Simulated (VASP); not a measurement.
# KF: excited state by fixed occupations

KF, molecule in box, 2 atoms in the cell. PBE, excited states by fixed occupations; PAW potentials F, K_sv (PBE set).

Electron moved: highest filled to lowest empty level; Vacuum (Å): 10.

## Input

INCAR.step1:
```
ALGO = Normal
EDIFF = 1E-5
ENCUT = 520
GGA = PE
ISMEAR = 0
ISPIN = 2
ISYM = 0
LASPH = True
LCHARG = False
LMAXMIX = 4
LORBIT = 11
LREAL = False
LWAVE = True
MAGMOM = 2*0
NBANDS = 16
NELM = 200
NUPDOWN = 0
PREC = Accurate
SIGMA = 0.01
```

INCAR.step2, as INCAR.step1 but for:
```
- ISMEAR = 0
- LWAVE = True
- NELM = 200
- NUPDOWN = 0
+ FERDO = 7*1 1*0 1*1 7*0
+ FERWE = 8*1 8*0
+ ISMEAR = -2
+ ISTART = 1
+ LWAVE = False
+ NELM = 300
```

INCAR.step3, as INCAR.step2 but for:
```
- FERDO = 7*1 1*0 1*1 7*0
- FERWE = 8*1 8*0
+ FERDO = 7*1 9*0
+ FERWE = 9*1 7*0
```

KPOINTS:
```
k-points
0
Gamma
  1 1 1
```

POSCAR:
```
KF
1.0
   11.8630000000      0.0000000000      0.0000000000
    0.0000000000     10.9650000000      0.0000000000
    0.0000000000      0.0000000000     11.5370000000
F K
1 1
Direct
    0.5785107900      0.4696933800      0.5405965300
    0.4214892100      0.5303066200      0.4594034700
```

Commands (each step's output is kept before the next begins):
```
cat potpaw_PBE.64/F/POTCAR potpaw_PBE.64/K_sv/POTCAR > POTCAR
cp INCAR.step1 INCAR
mpirun -np 4 vasp_gam > vasp.out
cp WAVECAR WAVECAR.0
cp INCAR.step2 INCAR
mpirun -np 4 vasp_gam > vasp.out
cp WAVECAR.0 WAVECAR
cp INCAR.step3 INCAR
mpirun -np 4 vasp_gam > vasp.out
```

## Result

- Vertical excitation (eV): 5.81
- Triplet (eV): 5.79
- Singlet after spin purification (eV): 5.83

Limits: The excited determinant mixes singlet and triplet.

VASP 6.6.1 took 254 s on 4 cores (Intel Xeon Platinum 8488C (Sapphire Rapids)), a shared host.
